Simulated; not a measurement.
Al3BP4 as one 8-atom ordering (I-42m) on the zincblende lattice, relaxed with r2SCAN. It is tetragonal, I-42m (No. 121); conventional cell a = 5.260 Å, c = 10.440 Å, 18.05 Å³ an atom. B is surrounded by 4 P at 2.02 Å; P is surrounded by 1 B at 2.02 Å and 3 Al at 2.35–2.40 Å; Al is surrounded by 4 P at 2.35 Å; Al is surrounded by 4 P at 2.40 Å.

3 runs of the program on this cell differ in the functional (and in the settings that go with it). Levels are in eV from each run's valence top; v1 is the last filled band, c1 the first empty one.

Run A, mean stress -0.6 GPa (compression positive):
```
point     v5     v3     v1    c1    c2    c3
    Γ  -2.59  -0.13   0.00  2.47  3.30  5.20
    X  -1.43  -1.00  -0.69  3.36  4.70  4.77
    P  -2.35  -1.36  -0.70  3.82  4.31  5.54
    N  -2.37  -2.09  -1.10  4.52  4.84  5.40
```

Run B, mean stress 0.0 GPa (compression positive):
```
point     v5     v3     v1    c1    c2    c3
    Γ  -2.44  -0.12   0.00  1.41  2.20  3.97
    X  -1.37  -0.93  -0.64  2.23  3.59  3.65
    P  -2.22  -1.30  -0.65  2.63  3.20  4.40
    N  -2.23  -1.95  -1.05  3.33  3.64  4.24
```

Run C, mean stress -0.5 GPa (compression positive):
```
point     v5     v3     v1    c1    c2    c3
    Γ  -2.55  -0.12   0.00  1.80  2.62  4.50
    X  -1.41  -0.98  -0.68  2.68  4.02  4.07
    P  -2.31  -1.34  -0.69  3.13  3.62  4.84
    N  -2.33  -2.05  -1.08  3.82  4.14  4.69
```

**Question.** Match the runs to r2SCAN, HSE06, PBE0.

**Answer.** A is PBE0, B is r2SCAN, C is HSE06. In order of the gap: r2SCAN 1.41, HSE06 1.80, PBE0 2.47 eV. The stress vanishes for r2SCAN, which relaxed the cell.

No spin polarisation. The prototype was imposed, so other structures may be more stable.

The stress of a hybrid is loosely converged in these runs.

The meshes of the hybrids are coarse, so their gaps aren't converged to the digits shown.

Wall time of the runs with 8 atoms in the input: PBE band structure, 16 s; r2SCAN single point, 24 s; PBE relaxation, 37 s; r2SCAN relaxation, 39 s; PBE0 single point, 3.5 min; HSE06 single point, 3.5 min. They ran on 4 threads of Intel Xeon at 2.5 GHz (Skylake/Cascade Lake). Launch command: `dft run input.yaml --threads 4 --pin off --max-ram 6451MiB --backend cpu --events-out ev --progress --plain --runs-dir out`. This isn't a like-for-like benchmark. The hosts were shared with other jobs. The program was a development build.
